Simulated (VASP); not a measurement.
## BaF$_{2}$ in VASP 6.6.1, single-point calculation

INCAR

```
NSW = 0
LASPH = .TRUE.
IBRION = -1
ENCUT = 520
NBANDS = 19
SIGMA = 0.02
LREAL = .FALSE.
ISIF = 2
GGA = PE
NELM = 120
LCHARG = .FALSE.
PREC = Accurate
LWAVE = .FALSE.
AMIX = 0.6
EDIFF = 1E-7
ISMEAR = -1
```

KPOINTS

```
KPOINTS created by Atomic Simulation Environment
0
Gamma
8 8 8
0 0 0
```

POSCAR

```
Ba F
 1.0000000000000000
     0.0000000000000000    2.9732772209000000    2.9732772209000000
     2.9732772209000000    0.0000000000000000    2.9732772209000000
     2.9732772209000000    2.9732772209000000    0.0000000000000000
 Ba  F
   1   2
Cartesian
  0.0000000000000000  0.0000000000000000  0.0000000000000000
  1.4866386104500000  1.4866386104500000  1.4866386104500000
  4.4599158313500000  4.4599158313500000  4.4599158313500000
```

The recommended PBE PAW datasets give the neutral cell 24 valence electrons.

Command

```
mpirun -np 1 vasp_std
```

Task: How does this run end, and what does it give?

Result: It converged. Results: gap between bands v and c on the k mesh 7.29 eV; least direct gap on the k mesh 7.46 eV; pressure 13.2 GPa. Band v is the last that the valence electrons fill when counted band by band, and c is the next.

OSZICAR

```
N       E                     dE             d eps       ncg     rms          rms(c)
DAV:   1     0.142718554376E+03    0.14272E+03   -0.13422E+04  1110   0.120E+03
DAV:   2    -0.116258051914E+02   -0.15434E+03   -0.14891E+03  1346   0.266E+02
DAV:   3    -0.184349865325E+02   -0.68092E+01   -0.67810E+01  1426   0.557E+01
DAV:   4    -0.185207972038E+02   -0.85811E-01   -0.85684E-01  1314   0.627E+00
DAV:   5    -0.185227232994E+02   -0.19261E-02   -0.19260E-02  1285   0.704E-01    0.950E+00
DAV:   6    -0.171674523423E+02    0.13553E+01   -0.15458E+01  1135   0.336E+01    0.754E+00
DAV:   7    -0.167533775717E+02    0.41407E+00   -0.24853E+00  1132   0.119E+01    0.189E+00
DAV:   8    -0.167788497027E+02   -0.25472E-01   -0.96711E-02  1132   0.288E+00    0.722E-01
DAV:   9    -0.167825056688E+02   -0.36560E-02   -0.47845E-03  1217   0.511E-01    0.321E-01
DAV:  10    -0.167835635025E+02   -0.10578E-02   -0.14324E-03  1123   0.279E-01    0.208E-02
DAV:  11    -0.167835730456E+02   -0.95431E-05   -0.27827E-05  1331   0.338E-02    0.810E-03
DAV:  12    -0.167835757479E+02   -0.27023E-05   -0.52030E-06  1162   0.188E-02    0.167E-03
DAV:  13    -0.167835758226E+02   -0.74743E-07   -0.14712E-07  1265   0.323E-03
   1 F= -.16783576E+02 E0= -.16783576E+02  d E =-.859600E-11
```

On sound settings PBE gives a gap of 7.29 eV on its mesh and a pressure of 13.2 GPa for the intended cell.

Cost: the VASP run behind this (3 atoms in its input) took 17 s of wall time on one MPI rank of Intel Xeon Platinum 8488C. The host was shared with other jobs, which can slow a run.
